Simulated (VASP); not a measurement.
## A VASP 6.6.1 single-point calculation on SnS2

INCAR

```
LWAVE = .FALSE.
ISPIN = 2
EDIFF = 1E-7
MAGMOM = -0.5 0.5 0.5
LREAL = .FALSE.
ISMEAR = 0
GGA = CA
ISIF = 2
LASPH = .TRUE.
SIGMA = 0.01
NSW = 0
NELM = 79
PREC = Accurate
ENCUT = 520
LCHARG = .FALSE.
IBRION = -1
ADDGRID = .TRUE.
NBANDS = 20
```

KPOINTS

```
KPOINTS created by Atomic Simulation Environment
0
Gamma
8 8 8
0 0 0
```

POSCAR

```
Sn S
 1.0000000000000000
     1.8307252304451918    1.0569697046097715    6.0176040151792112
    -1.8307252304451918    1.0569697046097715    6.0176040151792112
     0.0000000000000000   -2.1139394092195429    6.0176040151792112
 Sn  S
   1   2
Cartesian
 -0.0000000000000000 -0.0000000000000000  0.0000000000000000
 -0.0000000000000000  0.0000000000000000  4.5554451568981520
  0.0000000000000001  0.0000000000000001 13.4973668886394815
```

The recommended LDA PAW datasets give the neutral cell 26 valence electrons.

Command

```
mpirun -np 1 vasp_std
```

OSZICAR

```
N       E                     dE             d eps       ncg     rms          rms(c)
DAV:   1     0.209798543293E+03    0.20980E+03   -0.12015E+04  5336   0.149E+03
DAV:   2     0.961327363145E+01   -0.20019E+03   -0.19210E+03  5552   0.404E+02
DAV:   3    -0.145742070267E+02   -0.24187E+02   -0.23616E+02  6392   0.119E+02
DAV:   4    -0.154458182494E+02   -0.87161E+00   -0.86991E+00  6436   0.238E+01
DAV:   5    -0.154713246565E+02   -0.25506E-01   -0.25503E-01  7480   0.409E+00    0.903E+00
DAV:   6    -0.150813366916E+02    0.38999E+00   -0.96405E-01  7980   0.104E+01    0.603E+00
DAV:   7    -0.150475389928E+02    0.33798E-01   -0.21829E-01  6400   0.303E+00    0.275E+00
DAV:   8    -0.150431215373E+02    0.44175E-02   -0.21437E-02  6160   0.108E+00    0.860E-01
DAV:   9    -0.150407978748E+02    0.23237E-02   -0.35380E-03  6628   0.499E-01    0.251E-01
DAV:  10    -0.150403696828E+02    0.42819E-03   -0.58305E-04  7084   0.221E-01    0.118E-01
DAV:  11    -0.150402746962E+02    0.94987E-04   -0.11615E-04  6812   0.103E-01    0.544E-02
DAV:  12    -0.150402743238E+02    0.37248E-06   -0.91449E-06  6156   0.239E-02    0.199E-02
DAV:  13    -0.150402749932E+02   -0.66944E-06   -0.15854E-06  6416   0.117E-02    0.696E-03
DAV:  14    -0.150402747159E+02    0.27734E-06   -0.55017E-07  6772   0.829E-03    0.293E-03
DAV:  15    -0.150402747161E+02   -0.27148E-09   -0.89033E-08  3776   0.257E-03
   1 F= -.15040275E+02 E0= -.15040275E+02  d E =-.142743E-18  mag=     0.0000
```

It converged. Results: pressure -1.7 GPa; largest force 0.06 eV/Å; magnetic moment of the cell 0.00 μB.

On sound settings LDA gives a gap of 0.93 eV on its mesh and a pressure of -1.7 GPa for the intended cell.

The run took about 7.3 min on one core of a shared host (Intel Xeon Platinum 8488C) and held 0.61 GiB at most.
